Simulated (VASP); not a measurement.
GaAs: relaxation of the atoms with PBE+D3(BJ)

GaAs, a slab with vacuum:

```
CELL_PARAMETERS angstrom
4.01651 0.00000 0.00000
0.00000 5.68020 0.00000
0.00000 0.00000 30.56595
ATOMIC_POSITIONS crystal
Ga 0.00000 0.00000 0.33574
Ga 0.50000 0.50000 0.40145
Ga 0.00000 0.00000 0.46715
Ga 0.50000 0.50000 0.53285
Ga 0.00000 0.00000 0.59855
Ga 0.50000 0.50000 0.66426
As 0.50000 0.25000 0.33574
As 0.00000 0.75000 0.40145
As 0.50000 0.25000 0.46715
As 0.00000 0.75000 0.53285
As 0.50000 0.25000 0.59855
As 0.00000 0.75000 0.66426
```

The cell was built by a generator and needn't be a form met in nature.

```yaml
Program: VASP 6.6.1
Task: relaxation of the atoms
Functional: PBE
Dispersion: D3(BJ)
Potentials_or_basis: VASP PAW PBE potentials, release 64 (Ga_d, As)
Cutoff: 520 eV
k_mesh: 8 × 6 × 1
Occupations: gaussian, width 0.05 eV
Spin: no spin polarisation
Dipole_correction: yes
Further_INCAR_settings: ALGO = Normal; EDIFF = 1e-07; IBRION = 2; EDIFFG = -0.02; NSW = 90
```

```yaml
Energy_gained_by_relaxing: 113.5 meV/atom
Ionic_steps: 18
Largest_force_after_relaxing: 0.014 eV/Å
Band_gap_on_the_k_mesh: 0.93 eV, indirect (least direct gap 0.97 eV)
Dispersion_energy_per_atom: -0.256 eV
```

Forces in eV/Å, atoms in the order of the input:
```
Ga   0.000 -0.001  0.011
Ga   0.000  0.004 -0.001
Ga   0.000  0.002  0.005
Ga   0.000  0.002 -0.005
Ga   0.000  0.004  0.001
Ga   0.000 -0.001 -0.011
As   0.000 -0.008  0.011
As   0.000  0.000 -0.001
As   0.000  0.003  0.008
As   0.000  0.003 -0.008
As   0.000  0.000  0.001
As   0.000 -0.008 -0.011
```

The path:
| step | energy change (eV) | largest force (eV/Å) | pressure (GPa) |
| --- | --- | --- | --- |
| 1 | 0.0000 | 1.4784 | -0.06 |
| 2 | -0.3889 | 1.2242 | -0.06 |
| 3 | -0.7952 | 0.9891 | -0.06 |
| 4 | -1.1166 | 0.6643 | -0.24 |
| 5 | -1.2649 | 0.4845 | -0.44 |
| 6 | -1.3126 | 0.2967 | -0.39 |
| 7 | -1.3134 | 0.3401 | -0.38 |
| 8 | -1.3362 | 0.1828 | -0.35 |
| 9 | -1.3413 | 0.1491 | -0.33 |
| 10 | -1.3540 | 0.1043 | -0.31 |
| 11 | -1.3571 | 0.0919 | -0.30 |
| 12 | -1.3603 | 0.0740 | -0.29 |
| 13 | -1.3603 | 0.0645 | -0.29 |
| 14 | -1.3615 | 0.0304 | -0.29 |
| 15 | -1.3615 | 0.0317 | -0.29 |
| 16 | -1.3618 | 0.0264 | -0.29 |
| 17 | -1.3618 | 0.0210 | -0.29 |
| 18 | -1.3619 | 0.0136 | -0.28 |

Final structure:
```yaml
crystal:
  lattice:
    - [4.01651, 0.00000, 0.00000]
    - [0.00000, 5.68020, 0.00000]
    - [0.00000, 0.00000, 30.56595]
  atoms:
    - { symbol: Ga, position: [0.00000, 0.05512, 0.34982] }
    - { symbol: Ga, position: [0.50000, 0.47846, 0.39763] }
    - { symbol: Ga, position: [0.00000, 0.98352, 0.46866] }
    - { symbol: Ga, position: [0.50000, 0.48352, 0.53134] }
    - { symbol: Ga, position: [0.00000, 0.97846, 0.60237] }
    - { symbol: Ga, position: [0.50000, 0.55512, 0.65018] }
    - { symbol: As, position: [0.50000, 0.26643, 0.32628] }
    - { symbol: As, position: [0.00000, 0.73097, 0.40231] }
    - { symbol: As, position: [0.50000, 0.23551, 0.46546] }
    - { symbol: As, position: [0.00000, 0.73551, 0.53454] }
    - { symbol: As, position: [0.50000, 0.23097, 0.59769] }
    - { symbol: As, position: [0.00000, 0.76643, 0.67372] }
```

Levels at points of the mesh, in eV from the valence-band top:
```csv
k point,band 52,band 53,band 54,band 55,band 56,band 57
"(0.00, 0.00, 0.00)",-0.45,-0.23,0.00,0.97,1.57,1.60
"(0.50, 0.00, 0.00)",-1.71,-1.09,-1.09,0.93,0.93,1.80
"(0.00, 0.50, 0.00)",-0.98,-0.90,-0.90,1.08,1.08,1.78
"(0.50, 0.50, 0.00)",-1.33,-0.92,-0.92,1.18,1.18,2.64
```

Wall time 120 min on 4 MPI ranks on Intel(R) Xeon(R) Platinum 8375C CPU @ 2.90GHz (Ice Lake), on a shared host, peak memory 1.2 GiB a rank.
